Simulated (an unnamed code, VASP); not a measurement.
## SrTe in VASP and in the unnamed code

The input POSCAR:

```
SrTe
1.0
    0.3103456624      3.8131774829      3.8131774829
    3.8131774829      0.3103456624      3.8131774829
    3.8131774829      3.8131774829      0.3103456624
Sr Te
1 1
Direct
    0.0082971760      0.0082971760      0.0082971760
    0.2417028240      0.2417028240      0.2417028240
```

Contents of INCAR.step1:

```
SYSTEM = SrTe
PREC = Accurate
ENCUT = 520
ISMEAR = 0
SIGMA = 0.01
LREAL = .FALSE.
LASPH = .TRUE.
NELM = 100
NBANDS = 15
GGA = PE
ALGO = Normal
EDIFF = 1E-4
LWAVE = .TRUE.
LCHARG = .FALSE.
```

File INCAR.step2:

```
SYSTEM = SrTe
PREC = Accurate
ENCUT = 520
EDIFF = 1E-6
ISMEAR = 0
SIGMA = 0.01
LREAL = .FALSE.
LASPH = .TRUE.
NELM = 100
ALGO = Normal
ISIF = 2
LWAVE = .FALSE.
LCHARG = .TRUE.
METAGGA = R2SCAN
LMIXTAU = .TRUE.
LELF = .TRUE.
LVHAR = .TRUE.
NBANDS = 15
ISTART = 1
```

The input KPOINTS:

```
Automatic mesh
0
G
  6 6 6
  0 0 0
```

Input for the unnamed code:

```yaml
crystal:
  lattice:
    - [0.3103456624, 3.8131774829, 3.8131774829]
    - [3.8131774829, 0.3103456624, 3.8131774829]
    - [3.8131774829, 3.8131774829, 0.3103456624]
  atoms:
    - { symbol: Sr, position: [0.008297176, 0.008297176, 0.008297176] }
    - { symbol: Te, position: [0.241702824, 0.241702824, 0.241702824] }
kpoints:
  mp_grid: { grid: [6, 6, 6] }
  band_path:
    path:
      - [0.0, 0.0, 0.0]
      - [-0.5, -0.5, 0.0]
      - [-0.375, -0.375, 0.25]
      - [-0.375, 0.0, 0.375]
      - [0.0, 0.0, 0.5]
      - [-0.5, -0.25, 0.25]
    npoints: 1
hamiltonian:
  xc: r2scan
scf:
  occupations: { method: fixed }
  n_extra_bands: 4
output:
  forces: true
  stress: true
  eigenvalues: true
```

Change from the starting cell: epitaxial_111 strain -6.0%.

Alike in both runs: task single point; functional r2SCAN; k mesh 6 × 6 × 6; no spin polarisation.

```csv
,VASP,unnamed code
version,VASP 6.6.1,unnamed code
potentials or method,"VASP PAW PBE potentials, release 64 (Sr_sv, Te)","plane waves, PAW"
plane-wave cutoff (eV),520,500
occupations,"gaussian, width 0.01 eV",fixed
valence electrons in the cell,16,26
```

|  | VASP | unnamed code | unnamed code less VASP |
| --- | --- | --- | --- |
| gap on the k mesh at the Fermi level (eV) | 3.03 | 3.03 | -0.004 |
| pressure (GPa) | 1.2 | 1.1 | -0.07 |
| largest component of the traceless stress (GPa) | 0.54 | 0.54 | +0.005 |

The two sets of potentials don't hold the same shells in valence.

Caveats: the PAW data sets were made with another functional, which shifts forces and pressure a little (VASP); spin-orbit coupling is left out, which moves the levels of the heavy elements. A k mesh can miss the band edges.
